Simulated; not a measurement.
# Calculated with an electronic-structure code: LaCu2Si2, settings compared

Launch command:

```bash
dft run input.yaml --threads 1 --pin off --max-ram 2560MiB --backend cpu --events-out ev --progress --plain --runs-dir out
```

Input:

```yaml
crystal:
  lattice:
    - [0.0, 4.140673, 0.0]
    - [4.140673, 0.0, 0.0]
    - [2.070337, 2.070337, -5.128843]
  atoms:
    - { symbol: Cu, position: [0.75, 0.25, 0.5] }
    - { symbol: Cu, position: [0.25, 0.75, 0.5] }
    - { symbol: Si, position: [0.378, 0.378, 0.244] }
    - { symbol: Si, position: [0.622, 0.622, 0.756] }
    - { symbol: La, position: [0.0, 0.0, 0.0] }
  symmetry: { tolerance: 0.0003 }
kpoints:
  mp_grid: { grid: [5, 5, 5], shift: [0, 0, 0] }
magnetization:
  spin_polarized: false
scf:
  occupations: { method: fermi_dirac }
hamiltonian:
  pseudopotentials: { kind: paw }
  xc: pbe
basis:
  ecutwfc: 420
output:
  forces: true
  stress: true
  eigenvalues: true
```

Origin of the cell: a known structure type with other elements, at an estimated volume, so it need not be a known compound.

The smearing width isn't typed, so it takes its default of 0.1 eV.

Output of this run (shortened):

```
Pseudopotentials: kind: paw
Pseudopotential: Cu, paw, valence charge 19, recommended cutoff 420 eV (normal), Cu.paw
Pseudopotential: Si, paw, valence charge 4, recommended cutoff 420 eV (normal), Si.paw
Pseudopotential: La, paw, valence charge 11, recommended cutoff 420 eV (normal), La.paw
Functional definition: PBE
  exchange = pbe_x(kappa = kappa, mu = beta*pi^2/3)
  correlation = pbe_c(beta = beta)
Crystal: 5 atoms, lattice volume = 87.935 Å³
Basis set: ecut = 420 eV, 1677 PW (Γ), exchange–correlation on 60×60×80 points (8 copies of the dense FFT grid, shifted against one another)
Bands: 35, of which v1, the nominal top of the filled ones, is band 29 counted from 1 (28 counted from 0)
Symmetry: 16 space group operations
Space group: I4/mmm (ITA 139), of the structure as read, at distance tolerance 1.3e-3 Å
[… 7 lines left out …]
Initial density: superposition of atomic densities (neutral atoms: chi_scale 0, normalization atom), corrected by the library's trained network
Functional: x = pbe(κ = 0.804, μ = 0.219515), c = pbe(β = 0.066725)
SCF iter   1: F=—  HF=-20775.016760 eV  Δρ=1.42e-3  dr2=1.45e-3
SCF iter   2: F=—  HF=-20775.016901 eV  Δρ=9.01e-4  dr2=9.18e-4
SCF iter   3: F=—  HF=-20775.016861 eV  Δρ=9.21e-4  dr2=5.04e-4
SCF iter   4: F=—  HF=-20775.016779 eV  Δρ=4.75e-4  dr2=1.29e-4
SCF iter   5: F=—  HF=-20775.016765 eV  Δρ=1.59e-4  dr2=1.96e-5
SCF iter   6: F=—  HF=-20775.016739 eV  Δρ=2.15e-5  dr2=5.63e-7
SCF iter   7: F=—  HF=-20775.016739 eV  Δρ=1.93e-5  dr2=2.31e-7
SCF iter   8: F=-20775.016739 eV  HF=-20775.016739 eV  Δρ=3.76e-6  dr2=9.27e-9
SCF 1 converged in 8 iterations: F = -20775.016739 eV  dr2 = 9.27e-9
SCF converged after 8 iterations
Free energy (F): -20775.016739 eV
Harris-Foulkes:  -20775.016739 eV  (|F-HF|=3.49e-9)
Internal energy: -20774.963730 eV  (E = F + TS)
E sigma→0 (E₀):  -20774.990234 eV
Entropy (-TS):   -0.053010 eV (-10.602 meV/atom)
Fermi energy:    12.258427 eV
--- Per-component energies (eV) ---
  E_band       = -873.857995
  E_kinetic    = 872.390730
  E_local      = -11786.819796  (includes V_loc(G=0)·N_el)
  E_nonlocal   = 920.291102
  E_hartree    = 5279.719397
  E_xc         = -430.587391
  E_vxc        = -474.621271  (∫ρ·V_xc dr)
  E_paw        = -9763.259914  (= ΣΔE_a)
  E_vpaw       = -964.526172  (= ΣTr[D̂ρ^β])
  E_aug_tail   = 0.000555  (compensation charges beyond the density's cutoff)
  E_ewald      = -5866.698413
  E_smearing   = -0.053010  (= −TS)
  Σ components = -20775.016739   (vs F -20775.016739, Δ=0.00e0)
--- Forces (eV/Å), atoms counted from 1 ---
  atom   1  Cu     0.000000     0.000000     0.000000
  atom   2  Cu    -0.000000     0.000000     0.000000
  atom   3  Si     0.000000     0.000000    -0.010991
  atom   4  Si    -0.000000    -0.000000     0.010991
  atom   5  La    -0.000000    -0.000000     0.000000
  max |Σ_I F_I| component: 0.0 eV/Å
--- Stress (GPa, compression-positive) ---
       -0.888699      -0.000000       0.000000
       -0.000000      -0.888699       0.000000
        0.000000       0.000000      -4.249249
  P = ⅓ Tr σ = -2.0089 GPa (-20.089 kbar)
```

The same input was run again with these changes:

1. `hamiltonian.pseudopotentials` { kind: paw } → { kind: paw, source: jth }; `magnetization` { spin_polarized: false } → { noncollinear: true, spin_orbit: true }; typed moments: none
2. `scf.convergence.dr2_threshold` default → 1.0e-09; `hamiltonian.hubbard` default → { sites: [{ species: Cu, l: d, u_eff: 6.0 }], double_counting: fll }
3. `scf.convergence.dr2_threshold` default → 1.0e-09
4. `scf.lower_state_search` default → "off"; `basis.xc_grid` default → 2; `hamiltonian.pseudopotentials` { kind: paw } → { kind: paw, source: jth }

```csv
run,end,SCF iterations,P (GPa),max force component (eV/Å),moment (μB),ΔE(σ→0) (meV/atom)
base,converged,8,-2.01,0.011,–,0
1,input refused,0,–,–,–,–
2,converged,13,-0.01,0.328,–,–
3,converged,9,-2.01,0.011,–,0.00
4,converged,15,-1.96,0.024,–,–
```

Energies are compared only where functional, datasets, charge and starting cell are the same.

Caveats of the base run: no moments, though an odd count or open d shells may carry them; no spin-orbit coupling, though heavy elements are present; the k mesh is coarse if the cell is a metal.

Run 4: the cutoff lies below the datasets' advice.

The base run took 3.8 s on 1 thread of Arm Neoverse V2, on a shared host, peak memory 0.38 GiB, from the program's own first density.
